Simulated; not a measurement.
Method: DFT PBE, scalar-relativistic, plane waves, PAW. Settings: cutoff 420 eV, Γ-centred meshes spaced at most about 0.3 Å⁻¹, and about 0.25 Å⁻¹ or finer for metals (2π included), Gaussian smearing. No spin polarisation.

Temperature and zero-point effects are left out.

Compare these two cells of Ga₂SnSe₂, each relaxed at this level.

A.

```
CELL_PARAMETERS angstrom
-1.94780 1.94780 7.81822
1.94780 -1.94780 7.81822
1.94780 1.94780 -7.81822
ATOMIC_POSITIONS crystal
Ga 0.75000 0.25000 0.50000
Ga 0.25000 0.75000 0.50000
Sn 0.00000 0.00000 0.00000
Se 0.39884 0.39884 0.00000
Se 0.60116 0.60116 0.00000
```

B.

```
CELL_PARAMETERS angstrom
3.91811 0.00000 0.00000
0.00000 3.91811 0.00000
0.00000 0.00000 8.10251
ATOMIC_POSITIONS crystal
Ga 0.00000 0.00000 0.66090
Ga 0.00000 0.00000 0.33910
Sn 0.00000 0.00000 0.00000
Se 0.50000 0.50000 0.34248
Se 0.50000 0.50000 0.65752
```

Task: Which form is favoured at zero pressure, and by what margin per atom?

Result: A is lower, by 73 meV/atom. A has space group I4/mmm (No. 139), 23.7 Å³/atom and no gap on its mesh; B has space group P4/mmm (No. 123), 24.9 Å³/atom and no gap. Counting Se atoms around Ga and Sn (those within 1.25 times the shortest such distance or 1.15 times the sum of covalent radii, 1.27 where that leaves under three; the shortest distance is added where it exceeds 1.18 times the sum of covalent radii), A has Ga 4 from 3.0 Å, Sn 8 from 3.2 Å and B has Ga 4, Sn 8 from 3.9 Å. B holds Se–Se pairs (shortest 2.55 Å); in A the shortest Se–Se distance is 3.16 Å. The denser one is the lower, and pressure would at first widen the difference. In A, Ga has 4 Ga at 2.75 Å and 4 Se at 3.03 Å; Sn is surrounded by 8 Se at 3.18 Å; Se is surrounded by 4 Ga at 3.03 Å, 1 Se at 3.16 Å, 4 Sn at 3.18 Å and 4 Se at 3.90 Å. In B, Ga is surrounded by 1 Ga at 2.61 Å, 1 Sn at 2.75 Å and 4 Se at 2.77 Å; around Sn lie 2 Ga at 2.75 Å; around Se lie 1 Se at 2.55 Å and 4 Ga at 2.77 Å. Both come from invented guesses. The lowest form computed isn't among them: it has space group P-3m1 (No. 164), 26.1 Å³/atom and lies 189 meV/atom below the best shown.

Cells relaxed within their symmetry can be saddle points. Some structure types and database cells were kept out of the candidates from the start, so a known form may be missing.
